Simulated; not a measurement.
The calculation used DFT PBE, scalar-relativistic, plane waves, PAW. Settings: cutoff 420 eV, Γ-centred meshes spaced at most about 0.3 Å⁻¹ (2π included), Gaussian smearing. No spin polarisation.

These are static total energies at zero pressure.

Two relaxed structures of BeZn5Se6:

A.

```
Be Zn Se
1.0
     6.89039    0.00000    0.00000
    -3.44520    5.96725    0.00000
     0.00000    0.00000    6.53934
Be Zn Se
1 5 6
Cartesian
  0.0000 0.0000 0.0197
  3.4452 1.9891 0.0334
  0.0000 3.9782 0.0334
  -1.1199 1.9397 3.3127
  2.3253 4.0276 3.3127
  2.2397 0.0000 3.3127
  3.4452 1.9891 2.5129
  0.0000 3.9782 2.5129
  0.0000 0.0000 2.2908
  -1.0685 1.8506 5.7943
  2.3767 4.1166 5.7943
  2.1369 0.0000 5.7943
```

B.

```
Be Zn Se
1.0
     3.97744    0.00000    0.00000
     0.00000    3.97744    0.00000
     0.00000    0.00000   17.02623
Be Zn Se
1 5 6
Direct
  0.50000 0.50000 0.50000
  0.00000 0.00000 0.65624
  0.50000 0.50000 0.82810
  0.00000 0.00000 0.00000
  0.50000 0.50000 0.17191
  0.00000 0.00000 0.34376
  0.50000 0.00000 0.74215
  0.00000 0.50000 0.91404
  0.50000 0.00000 0.08596
  0.00000 0.50000 0.25785
  0.50000 0.00000 0.43043
  0.00000 0.50000 0.56958
```

**Question.** Which would you expect to be lower, and how large is the difference?

**Answer.** A is lower, by 5 meV/atom. A has Be and Zn ordered on wurtzite sites, space group P31m (No. 157), 22.4 Å³/atom and a gap of 1.55 eV on its mesh; B has Be and Zn ordered on zinc blende sites, space group P-4m2 (No. 115), 22.4 Å³/atom and a gap of 1.45 eV. In A, Be has 4 Se at 2.27 Å; around Zn on a site of symmetry 3 lie 4 Se at 2.48–2.50 Å; around Se on a site of symmetry 3 lie 4 Zn at 2.46–2.48 Å; 3 more sites not described. In B, Be is surrounded by 4 Se at 2.31 Å; around Zn on a site of symmetry 2mm lie 4 Se at 2.47–2.48 Å; Se on its first site is surrounded by 4 Zn at 2.47 Å; 4 more sites not described. Both come from invented guesses.

Kohn–Sham gaps at this level usually fall short of measured ones. Cells relaxed within their symmetry can be saddle points.
